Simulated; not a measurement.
# SnO2 monolayer (1T): the cell at rest

Task: relax SnO2 monolayer (1T) tightly.

Program: an electronic-structure code. Level of theory: DFT LDA, scalar-relativistic, plane waves, PAW. Results are calculated unless marked as measured.

## (1) The starting structure

The cell holds 3 atoms: 1 Sn and 2 O. Cell: a = 3.320 Å, b = 3.320 Å, c = 20.000 Å, α = 90.0°, β = 90.0°, γ = 120.0°. Vacuum lies along c.

## (2) Probe on a coarse mesh

First a cheap look: the gap decides the mesh and the occupations, the pressure tells how far the cell has to move.

The program solves this slab on a cell height of its own, 28.3 Å, in place of the one typed.

The input, input.yaml:

```yaml
crystal:
  lattice:
    - [3.32, 0.0, 0.0]
    - [-1.66, 2.8752, 0.0]
    - [0.0, 0.0, 20.0]
  atoms:
    - { symbol: Sn, position: [0.0, 0.0, 0.5] }
    - { symbol: O, position: [0.333333, 0.666667, 0.55635] }
    - { symbol: O, position: [0.666667, 0.333333, 0.44365] }
  periodic: [true, true, false]
kpoints:
  mp_grid: { grid: [6, 6, 1] }
hamiltonian:
  xc: lda
scf:
  occupations: { method: gaussian, width: 0.1 }
output:
  forces: true
  stress: true
  eigenvalues: true
```

Started as:

```bash
> dft run input.yaml --threads 8 --pin off --max-ram 14336MiB --backend cpu --events-out ev --progress --plain --runs-dir out
```

Numbers of over 12 decimals in the logs are rounded to 6 here.

The program printed:

```text
[...]
--- Band table (eV; the first three rows and the last of 7) ---
  k-point 0: bands = [... 9 lower, -9.7639, -9.4284, -9.4284, -9.2216, -6.9335, -3.8756, -0.2590, -0.2010]
  k-point 1: bands = [... 9 lower, -10.2214, -9.8598, -9.2949, -9.0493, -6.0241, -2.9524, -0.3756, 0.2833]
  k-point 2: bands = [... 9 lower, -10.8651, -10.0710, -9.2524, -8.9792, -5.0125, -2.3644, -0.3181, 1.5362]
  k-point 6: bands = [... 9 lower, -11.9609, -11.1656, -9.0690, -9.0690, -4.1838, -0.3536, -0.3536, 0.2240]
[key lines of the parts left out:]
SCF converged after 8 iterations
Free energy (F): -6988.775891 eV
Fermi energy:    -7.921732 eV
P = ½ c Tr σ = -11.1798 N/m
```

Run time: 0.55 s. Hardware: 8 threads of Arm Neoverse V2, shared host; peak memory 0.48 GiB; 2.7 s of CPU time.

A gap read on the k-mesh alone can miss the band edges.

Numbers from this step:

- gap on the k-mesh: 1.989 eV
- direct gap on mesh: 2.288 eV
- area per atom: 3.182 Å²

The coarse mesh shows a gap of 1.99 eV.

## (3) Coarse relaxation

A rough relaxation comes first, because large forces or stress need no tight tolerances yet.

The program solves this slab on a cell height of its own, 28.3 Å, in place of the one typed.

input.yaml: that of step 2 with these lines changed.

```diff
@@ -11,3 +11,3 @@
 kpoints:
-  mp_grid: { grid: [6, 6, 1] }
+  mp_grid: { grid: [9, 9, 1] }
 hamiltonian:
@@ -20 +20,6 @@
   eigenvalues: true
+relax:
+  adjacent_minimum: "off"
+  f_tol: 0.05
+  max_steps: 80
+  cell: { stress_2d_tol: 0.02 }
```

The program printed:

```text
[...]
Crystal: 3 atoms, lattice volume = 270.219 Å³
Basis set: ecut = 420 eV, 5375 PW (Γ)
Bands: 17, of which v1, the nominal top of the filled ones, is band 13 counted from 1 (12 counted from 0)
Symmetry: 12 space group operations
[...]
k-points: 12 of 81
[...]
F+E_penalty+E_count = -6989.45755285 eV   max|allowed force component| = 8.152e-5 eV/Å   (the final SCF, on the basis selected at the relaxed cell)
  cell:  # Å, volume = 246.4660 Å³
    - [3.170725, 0.0, 0]
    - [-1.585362, 2.745928, 0]
    - [0, 0, 28.308]
  atoms:
    - { symbol: Sn, position: [0, 0, 0.353257] }
    - { symbol: O, position: [0.333333, 0.666667, 0.388239] }
    - { symbol: O, position: [0.666667, 0.333333, 0.318275] }
[key lines of the parts left out:]
SCF converged after 6 iterations
Free energy (F): -6989.457553 eV
Fermi energy:    -7.228383 eV
P = ½ c Tr σ = -0.0085 N/m
```

It took 5.9 s on 8 threads; peak memory 0.6 GiB.

Relaxation path:

| step | energy less that of the first step (eV) | largest force component (eV/Å) | volume (Å³) |
| --- | --- | --- | --- |
| 1 | 0.0000 | 2.2400 | 270.22 |
| 2 | -0.6096 | 0.1997 | 260.83 |
| 3 | -0.6948 | 0.1510 | 246.75 |
| 4 | -0.6957 | 0.0531 | 247.25 |
| 5 | -0.6960 | 0.0025 | 247.17 |
| 6* | -0.6810 | 0.0023 | 247.17 |
| 7 | -0.6820 | 0.0004 | 246.40 |
| 8 | -0.6820 | 0.0000 | 246.47 |
| 9* | -0.6811 | 0.0001 | 246.47 |

Relaxation steps marked * repeat the geometry before them on a plane-wave basis chosen anew for their cell, so energy and pressure can jump there.

Forces are held to the 12 operations that the run works with; a distortion that breaks them can't arise in this run.

| cell as run | before | after | change |
| --- | --- | --- | --- |
| a (Å) | 3.320 | 3.171 | -4.5 % |
| b (Å) | 3.320 | 3.171 | -4.5 % |

The atoms that moved most (Å, along periodic axes as changes of fractional coordinates times the final cell, across vacuum about the mean position):

| atom | dx | dy | dz | length |
| --- | --- | --- | --- | --- |
| O3 | 0.000 | 0.000 | 0.137 | 0.137 |
| O2 | 0.000 | 0.000 | -0.137 | 0.137 |

The relaxed structure:

```
Sn O
1.0
     3.17072    0.00000    0.00000
    -1.58536    2.74593    0.00000
     0.00000    0.00000   28.30800
Sn O
1 2
Direct
  0.00000 0.00000 0.35326
  0.33333 0.66667 0.38824
  0.66667 0.33333 0.31828
```

This step gave:

- gap on the k-mesh: 2.881 eV
- direct gap on mesh: 3.562 eV
- area per atom: 2.902 Å²

The relaxation ends with a largest force component of 8.2e-5 eV/Å.

## (4) Relaxation

Harmonic phonons are second derivatives at a point where the forces vanish, and they are wanted at zero stress, so atoms and cell are relaxed first.

The input, input.yaml:

```yaml
crystal:
  lattice:
    - [3.1707249969, 0.0, 0.0]
    - [-1.5853624985, 2.7459283957, 0.0]
    - [0.0, 0.0, 28.308]
  atoms:
    - { symbol: Sn, position: [0.0, 0.0, 0.3532570298] }
    - { symbol: O, position: [0.3333333333, 0.6666666667, 0.388238736] }
    - { symbol: O, position: [0.6666666667, 0.3333333333, 0.3182753236] }
  periodic: [true, true, false]
kpoints:
  mp_grid: { grid: [9, 9, 1] }
hamiltonian:
  xc: lda
scf:
  occupations: { method: gaussian, width: 0.02 }
output:
  forces: true
  stress: true
  eigenvalues: true
  write_density: true
  write_potential: true
  elf: true
  volumetric_format: npy
relax:
  adjacent_minimum: "off"
  f_tol: 0.005
  max_steps: 80
  cell: { stress_2d_tol: 0.02 }
```

The program printed:

```text
[...]
Crystal: 3 atoms, lattice volume = 246.466 Å³
Basis set: ecut = 420 eV, 4811 PW (Γ)
Bands: 17, of which v1, the nominal top of the filled ones, is band 13 counted from 1 (12 counted from 0)
Symmetry: 12 space group operations
[...]
k-points: 12 of 81
[...]
SCF iter   1: F=—  HF=-6989.488923 eV  |F-HF|=—  |Δ(HF+E_count)|=         —  Δρ=7.11e-3  dr2=1.07e-1  ethr=1.77e-3  ⟨swp⟩=14.2  Hψ=1975  notcnv=0
[...]
SCF iter   7: F=-6989.457553 eV  HF=-6989.457553 eV  |F-HF|=7.55e-9  |Δ(HF+E_count)|=   2.21e-7  Δρ=8.93e-7  dr2=2.14e-9  ethr=8.76e-11  ⟨swp⟩=14.1  Hψ=1869  notcnv=0
SCF 1 converged in 7 iterations: F = -6989.457553 eV  dr2 = 2.14e-9
[...]
relax step   1: F+E_penalty+E_count = -6989.45755285 eV  Δ(F+E_penalty+E_count) = +0.000e0 eV  max|allowed force component| = 1.255e-4 eV/Å  Δτ_max = 0.0000 Å  P = -0.008 N/m  Ω = 246.466 Å³  fix = [c, alpha, beta]  reactions: c +0.000 N/m  (7 SCF iters, dr2 threshold 1.00e-7 eV, accepted)
[...]
SCF iter   1: F=—  HF=-6989.457548 eV  |F-HF|=—  |Δ(HF+E_count)|=         —  Δρ=1.10e-6  dr2=4.15e-9  ethr=1.23e-7  ⟨swp⟩=6.9  Hψ=3135  notcnv=0
eigensolver tolerance schedule: the retry pair's looser diagonalisation over-reported the residual by 7694.77 of it (diagonalisation noise at 0.44 of the residual, at the tolerance the schedule requests for it); recorded, not acted on — ethr = c·dr2/N_el stays at c = 1.0e-1
[...]
SCF iter   2: F=—  HF=-6989.457553 eV  |F-HF|=—  |Δ(HF+E_count)|=   4.80e-6  Δρ=5.53e-7  dr2=5.93e-10  ethr=1.60e-11  ⟨swp⟩=6.2  Hψ=805  notcnv=0
[...]
SCF iter   6: F=-6989.457553 eV  HF=-6989.457553 eV  |F-HF|=2.73e-11  |Δ(HF+E_count)|=  2.00e-11  Δρ=1.45e-8  dr2=3.35e-13  ethr=1.00e-12  ⟨swp⟩=13.9  Hψ=1523  notcnv=0
SCF 2 converged in 6 iterations: F = -6989.457553 eV  dr2 = 3.35e-13
relax step   2: F+E_penalty+E_count = -6989.45755285 eV  Δ(F+E_penalty+E_count) = -7.512e-10 eV  max|allowed force component| = 8.314e-5 eV/Å  Δτ_max = 0.0000 Å  P = -0.009 N/m  Ω = 246.466 Å³  fix = [c, alpha, beta]  reactions: c +0.000 N/m  stress off target by 8.51e-3 N/m on what of the cell is left free  SCF on the basis re-selected at this cell (its energy is not comparable with the rows above)  (6 SCF iters)
basis re-selected at this cell: Δ(F+E_penalty+E_count) = -7.512e-10 eV, ΔP = -0.000 N/m vs the last step (what re-selecting the basis moved, of the pressure what is left beyond the Pulay correction that the steps carried, after the strain that the cell walked since its last selection, with what the two solves' SCF thresholds leave and, on support functions, any second-order correction that the steps lacked; it is no  [...]
WARN: The output density's exchange-correlation potential varies sharply where the density is thin. Do not read a vacuum level from v_tot or v_xc, or from such a field of the output density. On a cell that repeats whose density bears no net charge and no dipole along the vacuum's axis use v_es (v_loc + v_h of the components); under efield.dipole_correction with no amplitude use v_es + v_field, which holds any externa [...]
SCF converged after 6 iterations
Free energy (F): -6989.457553 eV
[...]
Internal energy: -6989.457553 eV  (E = F + TS)
E sigma→0 (E₀):  -6989.457553 eV
Fermi energy:    -7.231442 eV
[...]
--- Forces (eV/Å), atoms counted from 1 ---
  atom   1  Sn    -0.00000000     0.00000000     0.00000000
  atom   2  O     -0.00000000     0.00000000     0.00008314
  atom   3  O      0.00000000    -0.00000000    -0.00008314
  max |Σ_I F_I| component: 9.25e-18 eV/Å
--- 2D stress c σ (N/m, compression-positive) ---
       -0.008512       0.000000       0.000000
        0.000000      -0.008512       0.000000
        0.000000       0.000000       0.000000
  P = ½ c Tr σ = -0.0085 N/m
--- Band table (eV; the first three rows and the last of 12) ---
  k-point 0: bands = [... 9 lower, -9.9152, -9.3722, -9.3722, -9.3530, -5.7911, -2.7744, -0.2240, -0.2049]
  k-point 1: bands = [... 9 lower, -10.2313, -9.7587, -9.2454, -9.0237, -5.1759, -2.3440, -0.0262, 0.0293]
  k-point 2: bands = [... 9 lower, -10.8166, -9.9812, -9.1151, -8.8834, -3.9966, -1.5692, 0.3230, 0.7907]
  k-point 11: bands = [... 9 lower, -12.3528, -11.3930, -8.8095, -8.8095, -1.9965, 1.2987, 1.9752, 1.9752]
--- Relaxed structure (1 steps of the walk, 1 accepted, 1 SCFs on fresh bases) ---
[...]
cell:  # Å, volume = 246.4660 Å³
    - [3.170725, 2.886752171858111e-11, 0.0]
    - [-1.585362, 2.745928, 0.0]
    - [0.0, 0.0, 28.308]
  atoms:
    - { symbol: Sn, position: [0.0, 0.0, 0.3532570298] }
    - { symbol: O, position: [0.333333, 0.666667, 0.388239] }
    - { symbol: O, position: [0.666667, 0.333333, 0.3182753236] }
```

It took 1.6 s on 8 threads; peak memory 0.58 GiB; 9.9 s of CPU time.

Little changed from the start: no atom moved by 0.005 Å and no cell edge by 0.1 %.

Electrostatic potential energy in the ac plane at fractional y = 0.000, with atoms of Sn within 0.2 Å of it. With pseudopotentials it is smooth inside the atoms' cores, unlike the true potential.

Ten even steps from '_' (-14 eV) to '@' (0 eV), each cell a mean:
```
@@@@@@@@@@@@@@@@@@@@@@@@@@@@@@@@
@@@@@@@@@@@@@@@@@@@@@@@@@@@@@@@@
@@@@@@@@@@@@@@@@@@@@@@@@@@@@@@@@
@@@@@@@@@@@@@@@@@@@@@@@@@@@@@@@@
@@@@@@@@@@@@@@@@@@@@@@@@@@@@@@@@
@@@@@@@@@@@@@@@@@@@@@@@@@@@@@@@@
@@@@@@@@@@@@@@@@@@@@@@@@@@@@@@@@
@@@@@@@@@@@@@@@@@@@@@@@@@@@@@@@@
@@@@@@@@@@@@@@@@@@@@@@@@@@@@@@@@
@@@@@@@@@@@@@@@@@@@@@@@@@@@@@@@@
@@@@@@@@@@@@@@@@@@@@@@@@@@@@@@@@
@@@@@@@@@@@@@@@@@@@@@@@@@@@@@@@@
@@@@@@@@@@@@@@@@@@@@@@@@@@@@@@@@
@@@@@@@@@@@@@@@@@@@@@@@@@@@@@@@@
::::::--==++****##****++==--::::
%%%%**______::==++==::______**%%
------==++**##########**++==----
@@@@@@@@@@@@@@@@@@@@@@@@@@@@@@@@
@@@@@@@@@@@@@@@@@@@@@@@@@@@@@@@@
@@@@@@@@@@@@@@@@@@@@@@@@@@@@@@@@
@@@@@@@@@@@@@@@@@@@@@@@@@@@@@@@@
@@@@@@@@@@@@@@@@@@@@@@@@@@@@@@@@
@@@@@@@@@@@@@@@@@@@@@@@@@@@@@@@@
@@@@@@@@@@@@@@@@@@@@@@@@@@@@@@@@
```
Columns run along a (3.2 Å; values clipped at the 3rd and 97th percentile), rows up along c (28.3 Å). Atoms in or near the plane, at fractional coordinates: Sn at (0.00, 0.35).

Valence density in the ac plane at fractional y = 0.000, with atoms of Sn within 0.2 Å of it. It is the smooth field of the valence electrons, not physical close to the nuclei.

Ten steps, logarithmic in the rise over the least value, from '0' (0 e/Å³) to '9' (11 e/Å³), each cell a mean:
```
0000000000000000
0000000000000000
0000000000000000
0000000000000000
0000000000000000
0000000000000000
0000000000000000
0000000000000000
0000000000000000
0000000000000000
0000000000000000
0000000000000000
0000000000000000
0000000000000000
4433222232222334
9986432222234689
3322222222222223
0000000000000000
0000000000000000
0000000000000000
0000000000000000
0000000000000000
0000000000000000
0000000000000000
```
Columns run along a (3.2 Å), rows up along c (28.3 Å). Atoms in or near the plane, at fractional coordinates: Sn at (0.00, 0.35).

ELF in the ac plane at fractional y = 0.000, with atoms of Sn within 0.2 Å of it. It is the smooth field of the valence electrons, not physical close to the nuclei.

Ten even steps from '_' (0.00) to '@' (0.55), each cell a mean:
```
________________________________
________________________________
________________________________
________________________________
________________________________
________________________________
________________________________
________________________________
________________________________
________________________________
________________________________
________________________________
________________________________
__________..::------::..________
::::::::--++%%@@@@@@%%++--::::::
____..::------------------::..__
::::::::--++%%@@@@@@%%++--::::::
__________....::::::....________
________________________________
________________________________
________________________________
________________________________
________________________________
________________________________
```
Columns run along a (3.2 Å), rows up along c (28.3 Å). Atoms in or near the plane, at fractional coordinates: Sn at (0.00, 0.35).

(Continued in part 2 of 2.)

[Logs are printed without paths, hosts, clocks, repeated set-up lines and the standing remarks that a program may print on its own settings, such as how far it seeks lower states.]

[Hosts, paths, dates, database ids (printed as entryN), source tags and the programs' standing remarks are cut or masked in the printed files.]
